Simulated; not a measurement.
A free-standing buckled honeycomb monolayer of Sb, relaxed with r2SCAN. In-plane lattice: a = 4.105 Å, b = 4.105 Å, γ = 120.0°; thickness between the outer nuclei 1.61 Å. Around Sb lie 3 Sb at 2.87 Å.

```cif
data_structure
_symmetry_space_group_name_H-M 'P 1'
_symmetry_Int_Tables_number 1
_cell_length_a 4.1052
_cell_length_b 4.1052
_cell_length_c 26.8552
_cell_angle_alpha 90.000
_cell_angle_beta 90.000
_cell_angle_gamma 120.000
_cell_volume 391.94
loop_
_atom_site_label
_atom_site_type_symbol
_atom_site_fract_x
_atom_site_fract_y
_atom_site_fract_z
_atom_site_occupancy
Sb1 Sb 0.33333 0.66667 0.31498 1
Sb2 Sb 0.66667 0.33333 0.37493 1
```
Periodic in the plane only; c spans the vacuum.

4 runs of the program on this cell differ in the functional (and in the settings that go with it). Levels are in eV from each run's valence top; v1 is the last filled band, c1 the first empty one.

Run A, mean stress +0.4 N/m (compression positive):
```
point      v5     v3     v1    c1    c2    c3
    Γ  -11.32  -0.51   0.00  1.63  2.86  2.86
    M   -9.37  -2.91  -1.40  1.68  2.58  3.68
    K   -8.47  -3.54  -1.74  1.61  3.74  3.74
```

Run B, mean stress -0.3 N/m (compression positive):
```
point      v5     v3     v1    c1    c2    c3
    Γ  -12.49  -0.54   0.00  2.27  3.49  3.49
    M  -10.29  -3.18  -1.51  2.20  3.14  4.39
    K   -9.27  -3.89  -1.92  2.12  4.43  4.43
```

Run C, mean stress -0.3 N/m (compression positive):
```
point      v5     v3     v1    c1    c2    c3
    Γ  -12.61  -0.60   0.00  2.89  4.15  4.15
    M  -10.40  -3.26  -1.57  2.84  3.80  5.08
    K   -9.38  -3.99  -1.98  2.76  5.11  5.11
```

Run D, mean stress -0.1 N/m (compression positive):
```
point      v5     v3     v1    c1    c2    c3
    Γ  -11.76  -0.49   0.00  2.04  3.05  3.05
    M   -9.69  -2.99  -1.42  1.96  2.86  3.95
    K   -8.73  -3.66  -1.80  1.84  4.09  4.09
```

Q: Match the runs to PBE, r2SCAN, HSE06, PBE0.

A: A is PBE, B is HSE06, C is PBE0, D is r2SCAN. In order of the gap: PBE 1.34, r2SCAN 1.60, HSE06 1.84, PBE0 2.46 eV.

No spin polarisation and no zero-point or thermal motion; the cell was built from a prototype and may be hypothetical.

Spin-orbit coupling is left out, which matters wherever the heavy atoms make up the band edges.

The program warns that its thresholds are loose for a hybrid's stress.

The meshes of the hybrids are coarse, so their gaps aren't converged to the digits shown.

Wall time of the runs with 2 atoms in the input: PBE band structure, 6.5 s on 2 threads; PBE relaxation, 10 s on one NVIDIA H100 GPU, with 2 threads; r2SCAN relaxation, 12 s on one NVIDIA H100 GPU, with 2 threads; r2SCAN single point, 14 s on 2 threads; PBE0 single point, 34 s on one NVIDIA H100 GPU, with 2 threads; HSE06 single point, 44 s on one NVIDIA H100 GPU, with 2 threads. They ran on 2 threads of AMD EPYC 7R13 (Zen 3), plus one NVIDIA H100 GPU for 4 of the runs. The times give a sense of scale, and aren't a controlled comparison. The hosts were shared, so the times are rough. The program was a development build.
